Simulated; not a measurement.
## O started on a N site in wurtzite AlN, 96 atoms, charge 0

All numbers come from an electronic-structure code (PAW, plane waves, no spin–orbit coupling) at the single k point (¼, ¼, ¼) without its symmetry partners. The atoms were relaxed with PBEsol in a fixed cell; other functionals are single points on those atoms unless said otherwise. The valence top and gap of the host come from its small cell on a dense mesh, with the band extrema sought between the mesh points, lined up by the mean potential, PBEsol gap 4.09 eV, HSE06 gap 5.54 eV.

Relaxed structure:

```
Al N O
1.0
     9.34145    0.00000    0.00000
     0.00000   10.78657    0.00000
     0.00000    0.00000    9.96706
Al N O
48 47 1
Direct
  0.16657 0.08346 0.24868
  0.16651 0.08328 0.74874
  0.00013 0.33316 0.24924
  0.99995 0.33329 0.74899
  0.50014 0.08339 0.24902
  0.49995 0.08382 0.74896
  0.33301 0.33306 0.24840
  0.33289 0.33270 0.74946
  0.16652 0.58312 0.24837
  0.16598 0.58332 0.74927
  0.99997 0.83348 0.24873
  0.00014 0.83300 0.74890
  0.83350 0.08343 0.24887
  0.83359 0.08334 0.74877
  0.66704 0.33317 0.24829
  0.66721 0.33261 0.74965
  0.49999 0.58346 0.23896
  0.50009 0.58335 0.74843
  0.33346 0.83365 0.24832
  0.33286 0.83425 0.74951
  0.83367 0.58319 0.24825
  0.83397 0.58306 0.74932
  0.66674 0.83365 0.24849
  0.66692 0.83433 0.74936
  0.00015 0.16714 0.49903
  0.00013 0.16661 0.99878
  0.33310 0.16589 0.49873
  0.33337 0.16653 0.99892
  0.16731 0.41696 0.49936
  0.16634 0.41640 0.99910
  0.99991 0.66669 0.49845
  0.00006 0.66691 0.99901
  0.66699 0.16606 0.49878
  0.66684 0.16650 0.99899
  0.49996 0.41357 0.50087
  0.50008 0.41571 0.99726
  0.33055 0.66822 0.50077
  0.33247 0.66718 0.99716
  0.16614 0.91719 0.49870
  0.16660 0.91675 0.99887
  0.83297 0.41680 0.49933
  0.83392 0.41643 0.99909
  0.66971 0.66826 0.50078
  0.66773 0.66726 0.99718
  0.50004 0.91634 0.49935
  0.50013 0.91713 0.99906
  0.83395 0.91729 0.49879
  0.83359 0.91672 0.99896
  0.99998 0.16672 0.18970
  0.00011 0.16683 0.68994
  0.33350 0.16657 0.18985
  0.33308 0.16657 0.68950
  0.16659 0.41658 0.19009
  0.16675 0.41670 0.69009
  0.00013 0.66682 0.18995
  0.99984 0.66640 0.68911
  0.66674 0.16667 0.18991
  0.66685 0.16653 0.68955
  0.50003 0.41620 0.18889
  0.50008 0.41621 0.69066
  0.33281 0.66697 0.18873
  0.33304 0.66711 0.69052
  0.16670 0.91668 0.18983
  0.16639 0.91680 0.68943
  0.83358 0.41663 0.19006
  0.83318 0.41658 0.69002
  0.66725 0.66693 0.18878
  0.66714 0.66712 0.69063
  0.50014 0.91679 0.19005
  0.49986 0.91697 0.69003
  0.83335 0.91671 0.18994
  0.83358 0.91673 0.68960
  0.16643 0.08348 0.43947
  0.16680 0.08325 0.93975
  0.00025 0.33404 0.44019
  0.00011 0.33317 0.93988
  0.50011 0.08296 0.43999
  0.50014 0.08353 0.93982
  0.33382 0.33317 0.43953
  0.33286 0.33319 0.94003
  0.16744 0.58366 0.43948
  0.16631 0.58299 0.93986
  0.00001 0.83317 0.43967
  0.00016 0.83339 0.93984
  0.83384 0.08373 0.43973
  0.83347 0.08326 0.93978
  0.66629 0.33340 0.43943
  0.66746 0.33319 0.94031
  0.50013 0.58335 0.94003
  0.33333 0.83305 0.43953
  0.33363 0.83396 0.94017
  0.83274 0.58333 0.43926
  0.83394 0.58295 0.93993
  0.66689 0.83317 0.43961
  0.66660 0.83398 0.93993
  0.50017 0.58351 0.43243
```

Chemical potentials μ are those of reference phases of the elements at zero temperature by the same functional (the usual solids, diamond for C, grey Sn, and the molecules H2, N2, O2, F2, Cl2, Br2 and S8).

```tsv
functional	E(defect) − E(host) − Σ nμ + q·E_VBM (eV)	monopole (eV)	alignment (eV)	formation energy at E_F = VBM (eV)	moment (μB)	wall time, shared host
PBEsol	0.28	0.00	0.00	0.28	1.0	48 s (relaxation)
HSE06	0.67	0.00	0.00	0.67	1.0	5.4 min
```

HSE06 one-electron levels near the gap (the ten most localised at most), from the host's valence top:

```tsv
level (eV)	spin	filling	atoms sharing it	element of the atom with most weight
5.47	up	1.00	25.3	O
```

All elements are taken at their own reference at once; growth conditions shift these energies, within the limits that competing phases set.

One k point and a cell of this size can leave errors of several tenths of an eV in such numbers.
